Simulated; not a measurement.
All numbers below come from DFT PBE, scalar-relativistic, plane waves, PAW. Settings: cutoff 420 eV, Γ-centred meshes spaced at most about 0.3 Å⁻¹, and about 0.25 Å⁻¹ or finer for metals (2π included), Gaussian smearing. No spin polarisation.

Temperature and zero-point effects are left out.

Two relaxed structures of In7S:

A.

```
CELL_PARAMETERS angstrom
6.61995 0.00000 0.00000
-3.30997 5.73304 0.00000
0.00000 0.00000 5.59304
ATOMIC_POSITIONS crystal
In 0.50001 0.00003 0.00000
In 0.99997 0.49999 0.00000
In 0.50001 0.49999 0.00000
In 0.16217 0.83783 0.50000
In 0.67566 0.83783 0.50000
In 0.16217 0.32434 0.50000
In 0.66667 0.33333 0.50000
S 0.00000 0.00000 0.00000
```

B.

```
CELL_PARAMETERS angstrom
4.07740 0.00000 0.00000
0.00000 4.07740 0.00000
0.00000 0.00000 26.11752
ATOMIC_POSITIONS crystal
In 0.00000 0.50000 0.53311
In 0.50000 0.00000 0.46689
In 0.50000 0.00000 0.59485
In 0.00000 0.50000 0.40515
In 0.00000 0.50000 0.79588
In 0.50000 0.00000 0.72310
In 0.00000 0.50000 0.94046
In 0.50000 0.00000 0.05954
In 0.00000 0.50000 0.15108
In 0.50000 0.00000 0.84892
In 0.50000 0.00000 0.20412
In 0.00000 0.50000 0.27690
In 0.50000 0.00000 0.33887
In 0.00000 0.50000 0.66113
S 0.00000 0.50000 0.04810
S 0.50000 0.00000 0.95190
```

Task: Which would you expect to be lower, and how large is the difference?

Result: B is lower, by 54 meV/atom. A has In and S ordered on hcp sites, space group P-6m2 (No. 187), 26.5 Å³/atom and no gap on its mesh; B has space group P4/nmm (No. 129), 27.1 Å³/atom and no gap. Counting In atoms around S (those within 1.25 times the shortest such distance or 1.15 times the sum of covalent radii, 1.27 where that leaves under three; the shortest distance is added where it exceeds 1.18 times the sum of covalent radii), A has S 12 from 3.3 Å and B has S 6. Both come from invented guesses. The lowest form computed isn't among them: it has space group P-3m1 (No. 164), 28.2 Å³/atom and lies 4 meV/atom below the best shown.

Cells relaxed within their symmetry can be saddle points. Some candidate types were left out of the draw beforehand, so a known form may be missing.
